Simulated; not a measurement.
Structure search for Cs2Ca2Y3N2

These are results of DFT PBE, scalar-relativistic, plane waves, PAW, not measurements. All cells share a 420 eV cutoff and Γ-centred k meshes spaced at most about 0.3 Å⁻¹ (about 0.25 or finer for metals, 2π included). Spin is collinear in cells that carry moments; the others ran without spin or lost their moments.

The zero of energy is the elements' standard structures at the same level (N₂ as a molecule); no fitted shifts are applied.

All energies are static (0 K, no zero-point motion). Larger cells and other orderings weren't all tried, so the list isn't exhaustive. A magnetic state wasn't ruled out in cells without spin, among them P-3m1 at 31.5 Å³/atom, P6mm. The magnetic state reached may not be the lowest.

Invented guesses were relaxed alike, and ends that match in structure, energy and magnetic state were merged. ΔE counts from the first row. Coordination counts Ca, Cs or Y atoms around N (for each partner element, those within 1.25 times its shortest distance or 1.15 times the sum of covalent radii, where it is the nearest in units of that sum or under 1.3; a plus sign parts groups by distance over the sum of covalent radii).

```tsv
#	reached from	type and space group	atoms	Å³/atom	coordination	ΔE (meV/atom)	gap on mesh (eV)	moments
1	Bi2Te2Pb2S3 type (P-3m1)	P-3m1 (No. 164)	9	31.5	N 6	0	0.00	none
2	Bi2Te2Pb2S3 type (P-3m1)	P-3m1 (No. 164)	9	31.3	N 3+3	144	0.00	parallel, 0.5 μB
3	random cell	P6mm (No. 183)	9	40.4	N 3+1	164	0.00	none
```

The lowest: Space group P-3m1 (No. 164), trigonal, a = 3.653 Å, c = 24.539 Å. Around Cs lie 6 Cs at 3.65 Å, 3 Ca at 4.47 Å and 3 Y at 4.56 Å; Ca is surrounded by 6 Ca at 3.65 Å, 3 Ca at 3.91 Å and 3 Cs at 4.47 Å; Y on a site of symmetry 3m has 3 N at 2.41 Å, 3 Y at 3.38 Å, 6 Y at 3.65 Å, 1 N at 4.10 Å, 3 N at 4.38 Å and 3 Cs at 4.56 Å; Y on a site of symmetry -3m is surrounded by 6 N at 2.57 Å, 6 Y at 3.38 Å and 6 Y at 3.65 Å; N has 3 Y at 2.41 Å and 3 Y at 2.57 Å. Its energy over the elements is −0.45 eV/atom. It lies below the elements, which doesn't yet make it stable against other compounds or structures. An observed structure of this formula, if there is one, may be missing.

```yaml
crystal:
  lattice:
    - [3.65304, 0.00000, 0.00000]
    - [-1.82652, 3.16362, 0.00000]
    - [0.00000, 0.00000, 24.53902]
  atoms:
    - { symbol: Cs, position: [0.00000, 0.00000, 0.22767] }
    - { symbol: Cs, position: [0.00000, 0.00000, 0.77233] }
    - { symbol: Ca, position: [0.33333, 0.66667, 0.93294] }
    - { symbol: Ca, position: [0.66667, 0.33333, 0.06706] }
    - { symbol: Y, position: [0.33333, 0.66667, 0.39256] }
    - { symbol: Y, position: [0.66667, 0.33333, 0.60744] }
    - { symbol: Y, position: [0.00000, 0.00000, 0.50000] }
    - { symbol: N, position: [0.33333, 0.66667, 0.55961] }
    - { symbol: N, position: [0.66667, 0.33333, 0.44039] }
```

The second: Space group P-3m1 (No. 164), trigonal, a = 3.670 Å, c = 24.124 Å. Cs has 6 Cs at 3.67 Å, 3 Y at 4.27 Å and 3 Y at 4.56 Å; Ca has 3 N at 2.66 Å, 3 Y at 3.38 Å and 6 Ca at 3.67 Å; Y on a site of symmetry 3m is surrounded by 3 N at 2.35 Å, 3 Ca at 3.38 Å, 6 Y at 3.67 Å, 3 N at 4.36 Å and 3 Cs at 4.56 Å; N has 3 Y at 2.35 Å and 3 Ca at 2.66 Å; 1 more site not described. Counting Ca, Cs or Y atoms around N, the first has N 6 and the second has N 3+3. Cells relaxed within their symmetry can be saddle points. Some types were kept out of the candidates beforehand, so the set may lack a known form.
